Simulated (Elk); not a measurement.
## Eigenvalues along a path: a virtual crystal with nuclear charges 29.58, 29.42

```
cell (Å)
  2.8459 0.0000 0.0000
  0.0000 2.8459 0.0000
  0.0000 0.0000 2.8459
atom  nuclear charge  fractional position
  1  29.58  0.0000 0.0000 0.0000
  2  29.42  0.5000 0.5000 0.5000
```

The cell is a prototype at a set volume, not relaxed; it needn't be the stable phase.

Computed with Elk 11.2.3 (with local patches); functional LDA, scalar-relativistic. Settings: a Γ-centred 12×12×12 k mesh, Fermi–Dirac smearing of 0.054 eV, R·Kmax = 7.5, lmax = 8, sphere radii Z=29.58 2.21, Z=29.42 2.21 bohr, no spin polarisation. Methods: all-electron APW+lo with Dirac cores.

This run: nuclear charges 29.58 and 29.42.

Fractional nuclear charges stand for the mean of neighbouring elements (virtual-crystal approximation).

Elk's basis wasn't converged run by run.

Path points, in fractions of the reciprocal vectors: Γ (0.000, 0.000, 0.000), X (0.000, 0.500, 0.000), M (0.500, 0.500, 0.000), R (0.500, 0.500, 0.500). The distance column jumps between branches of the path. Levels in eV from the Fermi level; bands 7 to 23, counted from the lowest band of the run. The gap is zero.

```
# k(1/Å) point b7 b8 b9 b10 b11 b12 b13 b14 b15 b16 b17 b18 b19 b20 b21 b22 b23
0.000 Γ -11.00 -6.79 -6.79 -5.51 -5.51 -5.51 -4.43 -4.43 -3.87 -3.87 -3.87 6.75 6.75 6.75 12.22 12.22 14.04
0.221 - -10.81 -6.74 -6.74 -5.51 -5.51 -5.47 -4.48 -4.41 -3.96 -3.96 -3.90 5.16 7.05 7.05 12.32 13.07 15.21
0.442 - -10.23 -6.61 -6.58 -5.50 -5.50 -5.38 -4.62 -4.35 -4.20 -4.20 -4.00 2.47 7.93 7.93 12.64 13.58 18.70
0.662 - -9.32 -6.48 -6.33 -5.49 -5.49 -5.24 -4.84 -4.48 -4.48 -4.26 -4.13 -0.09 9.29 9.29 13.19 14.11 18.02
0.883 - -8.17 -6.53 -6.04 -5.46 -5.46 -5.11 -5.10 -4.71 -4.71 -4.29 -4.10 -2.18 11.03 11.03 14.01 14.93 15.42
1.104 X -7.20 -6.98 -5.87 -5.44 -5.44 -5.27 -5.03 -4.81 -4.81 -4.36 -3.81 -3.26 13.04 13.04 13.13 13.13 15.03
1.325 - -7.12 -6.94 -5.88 -5.53 -5.53 -5.30 -5.04 -4.78 -4.53 -4.27 -3.70 -3.21 10.68 10.79 13.22 13.32 15.58
1.545 - -6.99 -6.94 -5.75 -5.74 -5.63 -5.35 -4.75 -4.73 -4.22 -4.08 -3.41 -3.07 7.76 7.86 13.73 13.86 15.86
1.766 - -7.03 -6.98 -5.94 -5.90 -5.35 -4.81 -4.68 -4.52 -3.96 -3.91 -2.96 -2.79 5.20 5.28 14.54 14.72 16.22
1.987 - -7.13 -7.03 -6.08 -6.07 -4.89 -4.65 -4.40 -4.25 -3.80 -3.79 -2.39 -2.35 3.22 3.27 15.50 15.74 16.59
2.208 M -7.17 -7.06 -6.13 -6.13 -4.71 -4.62 -4.34 -4.02 -3.74 -3.74 -2.04 -2.04 2.37 2.41 16.05 16.35 16.76
2.468 - -7.19 -6.97 -6.09 -6.02 -4.96 -4.69 -4.40 -4.20 -3.87 -3.75 -3.34 -1.39 2.48 4.31 14.59 16.09 16.61
2.728 - -7.62 -6.67 -5.98 -5.71 -5.53 -5.11 -4.58 -4.50 -4.33 -4.18 -3.77 -0.01 2.80 7.90 12.23 14.92 17.76
2.988 - -8.76 -6.46 -6.08 -5.81 -5.53 -5.31 -4.63 -4.56 -4.51 -4.37 -3.81 1.71 3.43 10.08 12.12 13.91 19.56
3.249 - -9.94 -6.55 -6.48 -5.66 -5.53 -5.23 -4.54 -4.43 -4.40 -4.33 -3.84 3.65 4.49 8.34 13.19 16.78 16.84
3.509 - -10.73 -6.72 -6.71 -5.55 -5.51 -5.42 -4.47 -4.42 -4.04 -4.00 -3.86 5.63 5.89 7.17 12.64 13.72 15.26
3.769 Γ -11.00 -6.79 -6.79 -5.51 -5.51 -5.51 -4.43 -4.43 -3.87 -3.87 -3.87 6.75 6.75 6.75 12.22 12.22 14.04
4.042 - -10.70 -6.71 -6.71 -5.54 -5.54 -5.40 -4.45 -4.45 -4.11 -3.91 -3.91 6.03 6.03 6.32 13.43 13.43 15.23
4.315 - -9.84 -6.48 -6.48 -5.65 -5.65 -5.21 -4.57 -4.47 -4.47 -4.03 -4.03 4.77 4.77 5.58 16.17 16.17 18.05
4.588 - -8.52 -6.17 -6.17 -5.83 -5.83 -5.63 -4.45 -4.45 -4.24 -4.17 -4.17 3.73 3.73 5.02 14.58 14.58 15.26
4.862 - -7.09 -6.11 -6.03 -6.03 -5.86 -5.86 -4.47 -4.47 -4.23 -4.23 -3.23 3.13 3.13 4.71 11.44 11.44 11.79
5.135 - -6.44 -6.15 -6.15 -5.97 -5.70 -5.70 -4.58 -4.58 -4.14 -4.14 -1.37 3.10 3.10 4.66 8.79 8.79 8.99
5.408 - -6.33 -6.20 -6.20 -5.68 -5.67 -5.67 -4.66 -4.66 -4.04 -4.04 1.47 3.70 3.70 4.91 6.60 6.60 6.96
5.681 R -6.20 -6.20 -6.20 -5.68 -5.68 -5.68 -4.68 -4.68 -4.00 -4.00 4.87 4.87 4.87 4.91 4.91 4.91 5.64
5.941 - -6.32 -6.22 -6.19 -5.74 -5.71 -5.56 -4.68 -4.66 -4.05 -4.02 2.24 2.25 5.15 5.18 5.59 5.80 8.32
6.201 - -6.50 -6.26 -6.16 -5.84 -5.78 -5.37 -4.62 -4.61 -4.19 -4.05 0.00 0.01 5.97 5.99 6.32 6.50 12.01
6.462 - -6.65 -6.45 -6.07 -5.92 -5.80 -5.32 -4.62 -4.52 -4.41 -4.05 -1.70 -1.69 7.27 7.34 7.54 7.68 16.06
6.722 - -6.79 -6.78 -5.93 -5.91 -5.65 -5.38 -4.69 -4.68 -4.44 -4.08 -2.92 -2.75 9.03 9.14 9.27 9.37 19.47
6.982 - -7.08 -6.92 -5.89 -5.67 -5.43 -5.35 -5.01 -4.77 -4.52 -4.24 -3.62 -3.18 11.19 11.32 11.41 11.50 17.33
7.242 X -7.20 -6.98 -5.87 -5.44 -5.44 -5.27 -5.03 -4.81 -4.81 -4.36 -3.81 -3.26 13.04 13.04 13.13 13.13 15.03
8.803 R -6.20 -6.20 -6.20 -5.68 -5.68 -5.68 -4.68 -4.68 -4.00 -4.00 4.87 4.87 4.87 4.91 4.91 4.91 5.64
9.079 - -6.34 -6.21 -6.21 -5.93 -5.51 -5.51 -4.69 -4.65 -4.07 -4.00 2.50 2.50 3.72 3.79 7.60 7.61 7.61
9.355 - -6.69 -6.44 -6.19 -6.19 -5.02 -5.02 -4.70 -4.62 -4.20 -4.01 0.46 0.46 2.88 2.94 10.56 10.69 10.69
9.631 - -7.03 -6.89 -6.15 -6.15 -4.71 -4.61 -4.30 -4.29 -4.29 -4.02 -1.18 -1.18 2.48 2.53 13.91 14.08 14.08
9.907 M -7.17 -7.06 -6.13 -6.13 -4.71 -4.62 -4.34 -4.02 -3.74 -3.74 -2.04 -2.04 2.37 2.41 16.05 16.35 16.76
```

The Elk run behind this (2 atoms in its input) needed 48 s on one thread of Arm Neoverse N1. Launch command: `OMP_NUM_THREADS=1 elk`. The host was shared with other jobs.
